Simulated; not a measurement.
## CrSbC₃: from a trial structure to a relaxed crystal

Theory: DFT PBE, scalar-relativistic, plane waves, PAW. Cutoff 420 eV, Γ-centred k mesh, Gaussian smearing, no spin polarisation in the final step.

CrSbC₃ was placed on the tetragonal perovskite structure type (P4mm, No. 99), with Sb in place of Ba, Cr in place of Ti, C in place of O, at a guessed volume.

```
Cr Sb C
1.0
     3.75353    0.00000    0.00000
     0.00000    3.75353    0.00000
     0.00000    0.00000    3.80057
Cr Sb C
1 1 3
Direct
  0.50000 0.50000 0.51500
  0.00000 0.00000 0.00000
  0.50000 0.50000 0.97500
  0.00000 0.50000 0.48500
  0.50000 0.00000 0.48500
```

Steps on the 4×4×4 mesh (5 atoms). 12 of 15 steps are shown, and the free energy counts from the last. Trial steps that were taken back and renewals of the plane-wave basis can be among the rows.

```
step  ΔF (meV/atom) V (Å³/atom) P (GPa) largest force component (eV/Å)
   1          172.8        10.71    25.68                           2.121
   2           78.3        11.70     5.02                           0.962
   4           67.0        12.02    -0.25                           0.190
   5           59.8        12.10     1.14                           0.729
   6           54.3        12.09     5.75                           0.589
   7           40.2        12.18     8.07                           0.746
   9           16.1        12.58    -2.18                           0.572
  10            9.4        12.41     0.12                           0.295
  11            7.6        12.46     0.01                           0.176
  12            7.3        12.44    -0.03                           0.023
  14            0.1        12.50     0.19                           0.027
  15            0.0        12.50     0.19                           0.027
```

A final relaxation ran on a 10×10×10 mesh. The relaxed crystal, P4mm (No. 99):

```
Cr Sb C
1.0
     4.03390    0.00000    0.00000
     0.00000    4.03390    0.00000
     0.00000    0.00000    3.86805
Cr Sb C
1 1 3
Direct
  0.50000 0.50000 0.46071
  0.00000 0.00000 0.15695
  0.50000 0.50000 0.93248
  0.00000 0.50000 0.45493
  0.50000 0.00000 0.45493
```

* Volume per atom: 12.59 Å³
* Density: 5.53 g/cm³
* Energy over the elements: 1.73 eV/atom
* Gap on the 10×10×10 mesh: 0 eV (a metal)

Formation energies are uncorrected and refer to the elements' standard structures at the same level.

The final run used a 10×10×10 mesh on its 5-atom cell and 0.10 eV smearing. The k mesh leaves about 4 meV/atom of noise in metals. Spin–orbit coupling is left out.

Symmetry constrained the relaxation, so the result can be a saddle point.

Cost: 3 runs of about 3.1 core-minutes in all, on Oxide Virtual Turin-like Processor (Zen 5) (shared hosts).